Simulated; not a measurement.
# Stack of blue phosphorene under honeycomb GaN, shifted by a third of the diagonal in a perpendicular field

What dipole does a perpendicular field induce in the stack of blue phosphorene under honeycomb GaN, shifted by a third of the diagonal, and does the gap follow? A positive field points along +c.

Main program and level: unnamed code; plane-wave DFT, RPBE-D3(BJ), built-in PAW.

Most raw output is cut from this account.

### Step 1. Starting point

The cell holds 4 atoms: 2 P, 1 N and 1 Ga. Its edges and angles: a = 3.245 Å, b = 3.245 Å, c = 22.440 Å, α = 90.0°, β = 90.0°, γ = 120.0°. Regions: layer 1: blue phosphorene, 2 atoms (2 P); layer 2: honeycomb GaN, 2 atoms (1 N and 1 Ga). Vacuum lies along c.

### Step 2. Relaxing the slab

The starting cell is a guess, so the in-plane lattice and the atoms are relaxed first, with the slab cut off from its images along the normal. The program lengthens the vector along the normal by itself, so c and the volume that it reports differ from the typed ones.

input.yaml reads:

```yaml
crystal:
  lattice:
    - [3.245, 0.0, 0.0]
    - [-1.6225, 2.8102524353, 0.0]
    - [0.0, 0.0, 22.44]
  atoms:
    - { symbol: P, position: [0.6666666667, 0.3333333333, 0.4010695187] }
    - { symbol: P, position: [0.3333333333, 0.6666666667, 0.4563279857] }
    - { symbol: "N", position: [0.0, 0.0, 0.5989304813] }
    - { symbol: Ga, position: [0.6666666667, 0.3333333333, 0.5989304813] }
  periodic: [true, true, false]
kpoints:
  mp_grid: { grid: [12, 12, 1] }
hamiltonian:
  xc: rpbe
  dispersion: d3bj
scf:
  occupations: { method: fermi_dirac, width: 0.05 }
  convergence: { dr2_threshold: 1.0e-09 }
relax:
  f_tol: 0.004
  max_steps: 90
  cell: {}
output:
  write_potential: true
  write_density: true
  volumetric_format: npy
```

The run is started by

```bash
$ dft run input.yaml --threads 2 --pin off --max-ram 3072MiB --backend cpu --events-out ev --progress --plain --runs-dir out
```

Elapsed: 2.3 min, on 2 threads of Arm Neoverse N1, shared host; peak memory 0.52 GiB.

Step by step:

```
step  energy less that of the first step (eV)  largest force component (eV/Å)  volume (Å³)
   1                                   0.0000                          0.3490       298.02
   2                                  -0.2040                          0.4902       289.63
   3                                  -0.3183                          0.1615       283.99
   4                                  -0.3131                          0.3051       283.11
   5                                  -0.3248                          0.0877       283.76
   6                                  -0.3159                          0.5878       284.17
   7                                  -0.3254                          0.0058       284.24
   8                                  -0.3254                          0.0201       284.51
   9                                  -0.3254                          0.0003       284.49
 10*                                  -0.3232                          0.0004       284.49
```

Relaxation steps marked * repeat the geometry before them on a plane-wave basis chosen anew for their cell, so energy and pressure can jump there. Relaxation steps 4, 6 were tried and not accepted.

Forces are held to the 6 operations that the run works with; a distortion that breaks them can't arise in this run.

```
cell as run  before  after  change
      a (Å)   3.245  3.170  -2.3 %
      b (Å)   3.245  3.170  -2.3 %
```

The atoms that moved most (Å, along periodic axes as changes of fractional coordinates times the final cell, across vacuum about the mean position):

```
atom     dx     dy      dz  length
 Ga4  0.000  0.000  -0.455   0.455
  P2  0.000  0.000   0.377   0.377
  P1  0.000  0.000   0.369   0.369
  N3  0.000  0.000  -0.292   0.292
```

The relaxed structure:

```xyz
4
Lattice="3.1705 0.0000 0.0000 -1.5852 2.7457 0.0000 0.0000 0.0000 32.6800" Properties=species:S:1:pos:R:3
P     1.5852    0.9152    9.3694
P     0.0000    1.8305   10.6173
N     0.0000    0.0000   13.1478
Ga    1.5852    0.9152   12.9855
```

The lattice constant a goes from 3.245 to 3.170 Å.

### Step 3. Atoms held, field 0

A sawtooth potential applies the field, turning back in the middle of the vacuum. With the dipole correction the typed value is the field outside the slab. The induced dipole is small, so the SCF threshold is tight.

The cell differs from the one that the last finished run ended in (c 32.680 → 21.778 Å).

input.yaml reads:

```yaml
crystal:
  lattice:
    - [3.1704940505, 0.0, 0.0]
    - [-1.5852470252, 2.7457283903, 0.0]
    - [0.0, 0.0, 21.7784856311]
  atoms:
    - { symbol: P, position: [0.6666666667, 0.3333333333, 0.413251874] }
    - { symbol: P, position: [0.3333333333, 0.6666666667, 0.470555191] }
    - { symbol: "N", position: [0.0, 0.0, 0.586748126] }
    - { symbol: Ga, position: [0.6666666667, 0.3333333333, 0.5792923204] }
kpoints:
  mp_grid: { grid: [18, 18, 1] }
  band_path:
    path: [[0, 0, 0], [0.5, 0, 0], [0.33333333, 0.33333333, 0], [0, 0, 0]]
    npoints: 16
hamiltonian:
  xc: rpbe
  dispersion: d3bj
scf:
  occupations: { method: fermi_dirac, width: 0.05 }
  convergence: { dr2_threshold: 1.0e-10 }
efield:
  axis: 3
  dipole_correction: true
  ramp_position: 0.97
  ramp_width: 0.06
  amplitude: 0
output:
  dos: { projected: true, e_range: [-6, 5] }
  bader: true
  write_potential: true
  write_density: true
  volumetric_format: npy
  elf: true
```

The job ended after 69 s (2 threads; peak memory 0.47 GiB).

Numbers from this step:

```yaml
dipole_along_the_normal: -4.40e-4 e·Å
gap_along_the_path: 1.386 eV
smallest_direct_gap_along_the_path: 1.984 eV
ionisation_energy_upper_face: 5.355 eV
electron_affinity_upper_face: 3.970 eV
gap_the_smaller_of_path_and_mesh: 1.386 eV
```

Running mean over a fixed 2.8 Å (it still follows the layers) of the planar mean; the ramp of the sawtooth is left out. Table of electron's electrostatic potential energy less the Fermi level by z:

z (Å), electron's electrostatic potential energy less the Fermi level (eV) and a bar from the least value:
```
      3.0        4.6 ##############################
      3.5        4.6 ##############################
      4.0        4.6 ##############################
      4.5        4.6 ##############################
      5.0        4.6 ##############################
      5.5        4.6 ##############################
      6.0        4.5 ##############################
      6.5        4.3 #############################
      7.0        3.5 ############################
      7.5        1.0 #######################
      8.0       -2.3 ################
      8.5       -5.2 ###########
      9.0       -8.4 ####
      9.5      -10.4 
     10.0       -9.9 #
     10.5       -7.6 ######
     11.0       -6.4 ########
     11.5       -6.6 ########
     12.0       -5.9 #########
     12.5       -4.9 ###########
     13.0       -4.3 ############
     13.5       -3.1 ###############
     14.0       -0.4 ####################
     14.5        2.8 ##########################
     15.0        4.2 #############################
     15.5        4.5 ##############################
     16.0        4.6 ##############################
     16.5        4.6 ##############################
     17.0        4.6 ##############################
     17.5        4.6 ##############################
     18.0        4.6 ##############################
     18.5        4.6 ##############################
```

The density of states has structure finer than the step of the table below, so its rows give means over 0.25 eV, whole bins alone (the curve runs from -6 to 2.63 eV). Peaks (eV: height): -3.990: 4.58, -3.130: 4.76, -1.480: 6.72, -1.400: 6.91, -0.790: 4.81, 1.420: 9.19, 2.190: 4.11.

The density of states by energy, zero at the Fermi level of the run, which the smearing sets inside the gap; means over each step:

energy (eV), density of states (states/eV a cell) and a bar:
```
    -5.75       0.82 #####
    -5.50       1.92 ############
    -5.25       1.83 ############
    -5.00       2.05 #############
    -4.75       1.38 #########
    -4.50       1.36 #########
    -4.25       1.99 #############
    -4.00       2.75 #################
    -3.75       1.91 ############
    -3.50       1.84 ############
    -3.25       2.30 ###############
    -3.00       3.03 ###################
    -2.75       2.30 ###############
    -2.50       3.16 ####################
    -2.25       1.63 ##########
    -2.00       0.78 #####
    -1.75       0.73 #####
    -1.50       4.73 ##############################
    -1.25       1.21 ########
    -1.00       1.16 #######
    -0.75       1.69 ###########
    -0.50       0.00 
    -0.25       0.00 
     0.00       0.00 
     0.25       0.00 
     0.50       0.00 
     0.75       0.38 ##
     1.00       1.45 #########
     1.25       1.75 ###########
     1.50       2.55 ################
     1.75       1.37 #########
     2.00       1.18 ########
     2.25       2.65 #################
     2.50       1.30 ########
```

Projected DOS per atom over height of the atomic layer and energy from the Fermi level. Layers: P P GaN from below.

Ten even steps from '_' (0.00 states/eV) to '@' (1.13 states/eV), each cell a mean:
```
++==..
++==..
++==..
****..
::::__
______
______
______
::--::
::--..
====@@
....::
==::==
##++++
**==**
==----
**++==
++==--
----::
====--
==++--
::::__
```
Columns: height of the atomic layer (Å) from 9 to 12.7 (not evenly spaced); rows upwards: energy from the Fermi level (eV) from -5.96 to 2.59.

The electronic bands at the labelled points (eV, zero at the Fermi level of the run, which the smearing sets inside the gap):

```
  point  band 11  band 12  band 13  band 14  band 15  band 16  band 17  band 18
      Γ    -1.34    -1.31    -1.31    -1.12     2.49     2.76     2.76     3.26
halfway    -3.11    -2.89    -2.28    -0.88     1.10     3.09     4.15     4.28
      M    -3.81    -3.52    -3.12    -1.40     0.65     1.51     3.44     3.97
halfway    -4.61    -4.10    -3.08    -1.36     1.42     2.34     3.26     4.48
      K    -5.89    -3.41    -3.11    -1.63     0.89     2.22     3.98     6.59
halfway    -4.25    -3.21    -2.74    -0.84     2.13     2.90     4.51     4.75
      Γ    -1.34    -1.31    -1.31    -1.12     2.49     2.76     2.76     3.26
```

Valence density in the ca plane at fractional y = 0.333, with atoms of P and Ga within 0.2 Å of it. It is the smooth field of the valence electrons, not physical close to the nuclei.

Ten steps, logarithmic in the rise over the least value, from '0' (0 e/Å³) to '9' (35 e/Å³), each cell a mean:
```
00000000000001122211000122210000000000000000
00000000000012211211000257620000000000000000
00000000000012201210000279831000000000000000
00000000000011212211000146520000000000000000
00000000000001122211100112210000000000000000
00000000000000011111100011110000000000000000
00000000000000001111110011110000000000000000
00000000000000111111100011110000000000000000
```
Columns run along c (16.0 Å, from fractional 0.16 to 0.89 of the cell), rows up along a (3.2 Å). Atoms in or near the plane, at fractional coordinates: P at (0.41, 0.67), Ga at (0.58, 0.67).

ELF in the ca plane at fractional y = 0.333, with atoms of P and Ga within 0.2 Å of it. It is the smooth field of the valence electrons, not physical close to the nuclei.

Values, 5 rows by 16 columns, each cell a mean:
```
0.00 0.03 0.45 0.88 0.64 0.60 0.21 0.18 0.20 0.15 0.02 0.00 0.00 0.00 0.00 0.00
0.00 0.07 0.67 0.96 0.15 0.40 0.10 0.12 0.11 0.13 0.02 0.00 0.00 0.00 0.00 0.00
0.00 0.03 0.45 0.88 0.62 0.59 0.22 0.18 0.19 0.15 0.02 0.00 0.00 0.00 0.00 0.00
0.00 0.00 0.06 0.29 0.48 0.63 0.48 0.28 0.51 0.25 0.03 0.00 0.00 0.00 0.00 0.00
0.00 0.00 0.05 0.27 0.46 0.63 0.49 0.29 0.53 0.26 0.03 0.00 0.00 0.00 0.00 0.00
```
Columns run along c (16.0 Å, from fractional 0.22 to 0.95 of the cell), rows up along a (3.2 Å). Atoms in or near the plane, at fractional coordinates: P at (0.41, 0.67), Ga at (0.58, 0.67).

Electrostatic potential energy in the ca plane at fractional y = 0.333, with atoms of P and Ga within 0.2 Å of it. With pseudopotentials it is smooth inside the atoms' cores, unlike the true potential.

Values in eV, 5 rows by 16 columns, each cell a mean:
```
  4   4   4  -3 -26  -7   0 -12 -16   1   4   4   4   4   4   4
  4   4   4 -10 -33 -13   0 -18 -22  -1   4   4   4   4   4   4
  4   4   4  -3 -26  -7   0 -12 -16   1   4   4   4   4   4   4
  4   4   4   2  -3  -8  -2   0  -1   4   4   4   4   4   4   4
  4   4   4   2  -2  -7  -2   0  -1   4   4   4   4   4   4   4
```
Columns run along c (16.0 Å, from fractional 0.22 to 0.95 of the cell; values clipped at the 3rd and 97th percentile), rows up along a (3.2 Å). Atoms in or near the plane, at fractional coordinates: P at (0.41, 0.67), Ga at (0.58, 0.67).

The gap is 1.39 eV, with the valence edge 5.36 eV and the conduction edge 3.97 eV under the upper vacuum level.

### Step 4. Atoms held, field 0.03 V/Å

Edit input.yaml of step 3 so:

```diff
@@ -26,6 +26,4 @@
   ramp_width: 0.06
-  amplitude: 0
+  amplitude: 0.03
 output:
-  dos: { projected: true, e_range: [-6, 5] }
-  bader: true
   write_potential: true
@@ -33,2 +31 @@
   volumetric_format: npy
-  elf: true
```

Elapsed: 32 s, on 2 threads; peak memory 0.44 GiB; 55 s of CPU time.

The dipole is 0.00826 e·Å, and the gap 1.384 eV.

### Step 5. Single point, field -0.03 V/Å

Edit input.yaml of step 4 so:

```diff
@@ -26,3 +26,3 @@
   ramp_width: 0.06
-  amplitude: 0.03
+  amplitude: -0.03
 output:
```

Run time: 31 s. Hardware: 2 threads; peak memory 0.45 GiB.

The dipole is -0.00914 e·Å, and the gap 1.388 eV.

### Step 6. Atoms held, field 0.15 V/Å

Edit input.yaml of step 5 so:

```diff
@@ -26,3 +26,3 @@
   ramp_width: 0.06
-  amplitude: -0.03
+  amplitude: 0.15
 output:
```

It took 31 s on 2 threads; peak memory 0.45 GiB; 56 s of CPU time.

The dipole is 0.0431 e·Å, and the gap 1.375 eV.

### Step 7. Atoms held, field 0.25 V/Å

Edit input.yaml of step 6 so:

```diff
@@ -26,3 +26,3 @@
   ramp_width: 0.06
-  amplitude: 0.15
+  amplitude: 0.25
 output:
```

Elapsed: 33 s, on 2 threads; peak memory 0.45 GiB; 60 s of CPU time.

The dipole is 0.0722 e·Å, and the gap 1.368 eV.

### Step 8. Single point, field -0.25 V/Å

Edit input.yaml of step 7 so:

```diff
@@ -26,4 +26,6 @@
   ramp_width: 0.06
-  amplitude: 0.25
+  amplitude: -0.25
 output:
+  dos: { projected: true, e_range: [-6, 5] }
+  bader: true
   write_potential: true
@@ -31 +33,2 @@
   volumetric_format: npy
+  elf: true
```

Elapsed: 72 s, on 2 threads; peak memory 0.46 GiB; 2.2 min of CPU time.

The dipole is -0.0730 e·Å, and the gap 1.403 eV.

### Step 9. Response, atoms held

This step: plane-wave DFT, RPBE-D3(BJ), built-in PAW; response to a field along the normal, atoms held.

The dipoles give the slope, and the difference of two potentials shows where the field is screened.

This step gave:

```
equivalent conductor thickness p/(ε₀AE) : 6.030 Å
distance between the outer atoms        : 3.778 Å
```

Dipole of the cell against applied field:

```
applied field (V/Å)  dipole of the cell (e·Å)
             -0.250                   -0.0730
             -0.030                  -0.00914
              0.000                   -4.4e-4
              0.030                   0.00826
              0.150                    0.0431
              0.250                    0.0722
```

Local field over the applied field, running mean. From the potentials at -0.03 and 0.03 V/Å; running mean over 2.5 Å. Table of local field over applied field by z:

z (Å), local field over applied field and a bar:
```
      4.5      0.997 ##############################
      5.0      0.992 ##############################
      5.5      0.979 #############################
      6.0      0.948 ############################
      6.5      0.880 ##########################
      7.0      0.755 ######################
      7.5      0.587 #################
      8.0      0.411 ############
      8.5      0.242 ######
      9.0      0.111 ##
      9.5      0.050 
     10.0      0.044 
     10.5      0.058 
     11.0      0.071 #
     11.5      0.082 #
     12.0      0.089 #
     12.5      0.117 ##
     13.0      0.207 #####
     13.5      0.355 ##########
     14.0      0.526 ###############
     14.5      0.702 #####################
     15.0      0.849 #########################
     15.5      0.933 ############################
     16.0      0.972 #############################
     16.5      0.989 ##############################
     17.0      0.996 ##############################
     17.5      0.999 ##############################
```

Electrons, planar mean, per unit field. The induced electron density by z:

z (Å), induced electron density (e/Å³ per V/Å) and a bar from the least value:
```
     4.07    0.00001 ################
     4.50    0.00001 ################
     4.79    0.00003 ################
     5.23    0.00006 ################
     5.52    0.00011 #################
     5.95    0.00024 #################
     6.24    0.00040 ##################
     6.68    0.00081 ###################
     6.97    0.00131 ######################
     7.40    0.00252 ###########################
     7.70    0.00336 ##############################
     8.13    0.00324 ##############################
     8.42    0.00182 ########################
     8.86    0.00051 ##################
     9.29    0.00077 ###################
     9.58    0.00031 #################
    10.02   -0.00064 #############
    10.31   -0.00057 ##############
    10.74   -0.00055 ##############
    11.03   -0.00063 ##############
    11.47    0.00023 #################
    11.76    0.00093 ####################
    12.20    0.00026 #################
    12.49   -0.00105 ############
    12.92    0.00050 ##################
    13.36   -0.00276 #####
    13.65   -0.00390 
    14.08   -0.00312 ###
    14.37   -0.00214 #######
    14.81   -0.00106 ############
    15.10   -0.00065 #############
    15.54   -0.00032 ###############
    15.83   -0.00019 ###############
    16.26   -0.00008 ################
    16.55   -0.00005 ################
    16.99   -0.00002 ################
    17.28   -0.00001 ################
    17.71    0.00000 ################
```

The smaller of the gaps on the path and on the k-mesh, counted as 0 under 0.03 eV. Gap against applied field:

```
applied field (V/Å)  gap (eV)
             -0.250      1.40
             -0.030      1.39
              0.000      1.39
              0.030      1.38
              0.150      1.38
              0.250      1.37
```

By hand: between -0.03 and 0.03 V/Å the dipole changes by 0.01741 e·Å, a slope of 0.2901 e·Å²/V. A perfect conductor of thickness t has p = ε₀AEt, so t = 180.95 × 0.2901 / 8.705 = 6.03 Å (e/ε₀ = 180.95 V·Å, A in Å²).

The induced dipole is that of a conductor 6.03 Å thick.

### Step 10. Field on, atoms free, field 0.1 V/Å

This step: plane-wave DFT, RPBE-D3(BJ), built-in PAW.

Now the atoms may follow the field. A weak field makes forces of meV/Å to tens of meV/Å, so the force tolerance is set well below the usual one.

input.yaml, the sections that differ from step 8:

```yaml
kpoints:
  mp_grid: { grid: [12, 12, 1] }
efield:
  axis: 3
  dipole_correction: true
  ramp_position: 0.97
  ramp_width: 0.06
  amplitude: 0.1
relax:
  f_tol: 0.001
  max_steps: 60
output:
  write_potential: true
  write_density: true
  volumetric_format: npy
# crystal, hamiltonian, scf: as in step 8
```

Elapsed: 28 s, on 2 threads; peak memory 0.4 GiB; 51 s of CPU time.

No atom moved by 0.005 Å in the relaxation.

This step gave:

| Item | Value |
| --- | --- |
| dipole along the normal | 0.03076 e·Å |

The relaxation took 4 steps and lowered the energy by 1.1e-4 eV; the largest force on the free atoms ends at 8.0e-5 eV/Å.

The dipole is 0.0308 e·Å, and the gap on the mesh 1.405 eV.

### Step 11. Relaxing in the field, field -0.1 V/Å

The opposite sign, again from the field-free geometry; the difference of the two cancels what relaxes without a field.

Edit input.yaml of step 10 so:

```diff
@@ -23,3 +23,3 @@
   ramp_width: 0.06
-  amplitude: 0.1
+  amplitude: -0.1
 relax:
```

Wall time 30 s (2 threads); peak memory 0.39 GiB; 51 s of CPU time.

Hardly anything moved in the relaxation; the energy changed by under 0.2 meV an atom.

This step gave:

```yaml
dipole_along_the_normal: -0.03153 e·Å
```

The relaxation took 4 steps and lowered the energy by 1.0e-4 eV; the largest force on the free atoms ends at 4.3e-5 eV/Å.

The dipole is -0.0315 e·Å, and the gap on the mesh 1.404 eV.

(Part 1 of 2 ends here.)

[Logs are printed without paths, hosts, clocks, repeated set-up lines and the standing remarks that a program may print on its own settings, such as how far it seeks lower states.]

[Hosts, paths, dates, database ids (printed as entryN), source tags and the programs' standing remarks are cut or masked in the printed files.]

[Maps of the electrostatic potential energy from the program leave out the sawtooth potential of an applied field or a dipole correction, so their vacuum need not be flat; planar profiles and work functions include it.]

[The density of states shown here was stored with 400 of the rows of the run's finer table, so its peaks can read low, often by over a quarter, or be missed, and its means over a window can be off by a tenth or more.]
